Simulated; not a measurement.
Geometry optimisation: input, command and trajectory.

```yaml
crystal:
  lattice:
    - [3.5143799045, -2.1534975781, 0.0]
    - [3.5143799045, 2.1534975781, 0.0]
    - [-1.8207764956, 0.0, 6.8545421832]
  atoms:
    - { symbol: Ta, position: [0.1507, 0.4433, 0.0454] }
    - { symbol: Ta, position: [0.5567, 0.8493, 0.4546] }
    - { symbol: Ta, position: [0.8493, 0.5567, 0.9546] }
    - { symbol: Ta, position: [0.4433, 0.1507, 0.5454] }
    - { symbol: Ru, position: [0.7996, 0.2004, 0.25] }
    - { symbol: Ru, position: [0.2004, 0.7996, 0.75] }
basis:
  ecutwfc: 420
kpoints:
  mp_grid: { grid: [6, 6, 4] }
hamiltonian:
  xc: pbe
scf:
  occupations: { method: gaussian, width: 0.1 }
  lower_state_search: "off"
output:
  forces: true
  stress: true
  eigenvalues: true
relax:
  adjacent_minimum: "off"
  f_tol: 0.04
  max_steps: 70
  cell: { stress_tol: 0.4 }
```

```bash
dft run input.yaml --threads 1 --pin off --max-ram 2560MiB --backend cpu --events-out ev --progress --plain --runs-dir out
```

The calculation used DFT PBE, scalar-relativistic, plane waves, PAW.

Of 19 frames 10 are shown, positions in Å and forces in eV/Å; the SCF threshold varies from step to step. Steps run on the plane waves of an earlier cell, with a Pulay correction in the pressure. The basis is chosen afresh for the last frame, the zero of the energies, and at times for earlier ones too; energy and pressure step there, also at an unchanged geometry. Here that happened at step 15 (-80 meV/atom, 4.5 GPa); the frames before carry an error of that size.

```xyz
6
Lattice="3.5144 -2.1535 0.0000 3.5144 2.1535 0.0000 -1.8208 0.0000 6.8545" Properties=species:S:1:pos:R:3:forces:R:3 pbc="T T T" step=1 free_energy_over_end_meV_per_atom=41032.77 pressure_GPa=652.47
Ta    2.0049    0.6301    0.3112  217.5931 -393.1735  273.9996
Ta    4.1135    0.6301    3.1161 -217.5931 -393.1735 -273.9996
Ta    3.2031   -0.6301    6.5433 -217.5931  393.1735 -273.9996
Ta    1.0945   -0.6301    3.7385  217.5931  393.1735  273.9996
Ru    3.0592   -1.2904    1.7136    0.0000   -1.7754    0.0000
Ru    2.1488    1.2904    5.1409    0.0000    1.7754    0.0000
6
Lattice="3.5535 -2.2839 0.0975 3.5535 2.2839 0.0975 -1.6509 0.0000 6.8912" Properties=species:S:1:pos:R:3:forces:R:3 pbc="T T T" step=3 free_energy_over_end_meV_per_atom=4334.05 pressure_GPa=85.97
Ta    2.1269    0.4977    0.4848   21.4394  -39.8744   26.7704
Ta    4.1546    0.4977    3.1558  -21.4394  -39.8744  -26.7704
Ta    3.3291   -0.4977    6.6014  -21.4394   39.8744  -26.7704
Ta    1.3015   -0.4977    3.9303   21.4394   39.8744   26.7704
Ru    3.1408   -1.3148    1.8203    0.0000   -4.0360    0.0000
Ru    2.3153    1.3148    5.2659    0.0000    4.0360    0.0000
6
Lattice="3.5136 -2.4484 0.2533 3.5136 2.4484 0.2533 -1.3263 0.0000 6.4405" Properties=species:S:1:pos:R:3:forces:R:3 pbc="T T T" step=5 free_energy_over_end_meV_per_atom=642.12 pressure_GPa=6.45
Ta    2.0341    0.1582    0.3533    1.0187   -4.7026    1.4732
Ta    4.3300    0.1582    3.3735   -1.0187   -4.7026   -1.4732
Ta    3.6668   -0.1582    6.5938   -1.0187    4.7026   -1.4732
Ta    1.3709   -0.1582    3.5736    1.0187    4.7026    1.4732
Ru    3.1820   -1.5917    1.8634    0.0000   -0.3550    0.0000
Ru    2.5188    1.5917    5.0837    0.0000    0.3550    0.0000
6
Lattice="3.4840 -2.6610 0.2785 3.4840 2.6610 0.2785 -1.2618 0.0000 5.9257" Properties=species:S:1:pos:R:3:forces:R:3 pbc="T T T" step=7 free_energy_over_end_meV_per_atom=262.32 pressure_GPa=3.93
Ta    1.9576    0.0145    0.2798    0.5881    0.4813    0.5300
Ta    4.3794    0.0145    3.2401   -0.5881    0.4813   -0.5300
Ta    3.7485   -0.0145    6.2029   -0.5881   -0.4813   -0.5300
Ta    1.3267   -0.0145    3.2426    0.5881   -0.4813    0.5300
Ru    3.1685   -1.7220    1.7599    0.0000    0.0694    0.0000
Ru    2.5376    1.7220    4.7228    0.0000   -0.0694    0.0000
6
Lattice="3.4459 -2.7579 0.3266 3.4459 2.7579 0.3266 -1.1484 0.0000 5.9012" Properties=species:S:1:pos:R:3:forces:R:3 pbc="T T T" step=9 free_energy_over_end_meV_per_atom=232.78 pressure_GPa=-0.23
Ta    1.9130    0.0275    0.3144    0.0987   -0.1358    0.1855
Ta    4.4047    0.0275    3.2893   -0.0987   -0.1358   -0.1855
Ta    3.8306   -0.0275    6.2399   -0.0987    0.1358   -0.1855
Ta    1.3388   -0.0275    3.2650    0.0987    0.1358    0.1855
Ru    3.1589   -1.6587    1.8019    0.0000   -0.1115    0.0000
Ru    2.5847    1.6587    4.7524    0.0000    0.1115    0.0000
6
Lattice="3.1232 -2.9538 0.3716 3.1232 2.9538 0.3716 -0.8933 0.0000 6.1187" Properties=species:S:1:pos:R:3:forces:R:3 pbc="T T T" step=11 free_energy_over_end_meV_per_atom=173.60 pressure_GPa=-2.83
Ta    1.5770    0.0207    0.2764   -0.3566   -0.0943   -0.5604
Ta    4.2227    0.0207    3.5261    0.3566   -0.0943    0.5604
Ta    3.7761   -0.0207    6.5854    0.3566    0.0943    0.5604
Ta    1.1303   -0.0207    3.3358   -0.3566    0.0943   -0.5604
Ru    2.8998   -1.4584    1.9013    0.0000   -0.5515    0.0000
Ru    2.4532    1.4584    4.9606    0.0000    0.5515    0.0000
6
Lattice="3.1399 -2.8630 0.3894 3.1399 2.8630 0.3894 -0.8673 0.0000 6.2363" Properties=species:S:1:pos:R:3:forces:R:3 pbc="T T T" step=13 free_energy_over_end_meV_per_atom=130.47 pressure_GPa=0.93
Ta    1.5699    0.0026    0.1927   -0.0006    0.0400    0.0103
Ta    4.2763    0.0026    3.7042    0.0006    0.0400   -0.0103
Ta    3.8426   -0.0026    6.8224    0.0006   -0.0400   -0.0103
Ta    1.1362   -0.0026    3.3108   -0.0006   -0.0400    0.0103
Ru    2.9231   -1.4307    1.9485    0.0000   -0.0044    0.0000
Ru    2.4894    1.4307    5.0666    0.0000    0.0044    0.0000
6
Lattice="3.1473 -2.8640 0.3910 3.1473 2.8640 0.3910 -0.8679 0.0000 6.2462" Properties=species:S:1:pos:R:3:forces:R:3 pbc="T T T" step=15 free_energy_over_end_meV_per_atom=50.79 pressure_GPa=4.47
Ta    1.5737    0.0041    0.1956   -0.0005    0.0067   -0.0006
Ta    4.2870    0.0041    3.7095    0.0005    0.0067    0.0006
Ta    3.8530   -0.0041    6.8326    0.0005   -0.0067    0.0006
Ta    1.1397   -0.0041    3.3187   -0.0005   -0.0067   -0.0006
Ru    2.9303   -1.4320    1.9526    0.0000   -0.0007    0.0000
Ru    2.4964    1.4320    5.0757    0.0000    0.0007    0.0000
6
Lattice="3.0753 -3.0602 0.4046 3.0753 3.0602 0.4046 -0.8041 0.0000 6.0910" Properties=species:S:1:pos:R:3:forces:R:3 pbc="T T T" step=17 free_energy_over_end_meV_per_atom=1.01 pressure_GPa=0.76
Ta    1.5380    0.0007    0.2029   -0.0013   -0.0056   -0.0034
Ta    4.2106    0.0007    3.6519    0.0013   -0.0056    0.0034
Ta    3.8085   -0.0007    6.6974    0.0013    0.0056    0.0034
Ta    1.1360   -0.0007    3.2484   -0.0013    0.0056   -0.0034
Ru    2.8743   -1.5312    1.9274    0.0000    0.0109    0.0000
Ru    2.4722    1.5312    4.9729    0.0000   -0.0109    0.0000
6
Lattice="3.0615 -3.0780 0.4023 3.0615 3.0780 0.4023 -0.8015 0.0000 6.1094" Properties=species:S:1:pos:R:3:forces:R:3 pbc="T T T" step=19 free_energy_over_end_meV_per_atom=0.00 pressure_GPa=-0.03
Ta    1.5300    0.0000    0.2009    0.0069   -0.0014    0.0020
Ta    4.1922    0.0000    3.6584   -0.0069   -0.0014   -0.0020
Ta    3.7915    0.0000    6.7131   -0.0069    0.0014   -0.0020
Ta    1.1293    0.0000    3.2556    0.0069    0.0014    0.0020
Ru    2.8611   -1.5380    1.9296    0.0000   -0.0069    0.0000
Ru    2.4604    1.5380    4.9843    0.0000    0.0069    0.0000
```

The start puts this composition into another compound's structure type, which needn't suit it. At the end the space group is Fm-3m (tolerance 0.05 Å).

The run took 9.9 min on 1 thread of Intel(R) Xeon(R) Processor @ 2.50GHz (Skylake/Cascade Lake) (shared host), peak memory 0.54 GiB.

The k mesh is coarse. Spin–orbit coupling is left out, which can shift energies with elements as heavy as these.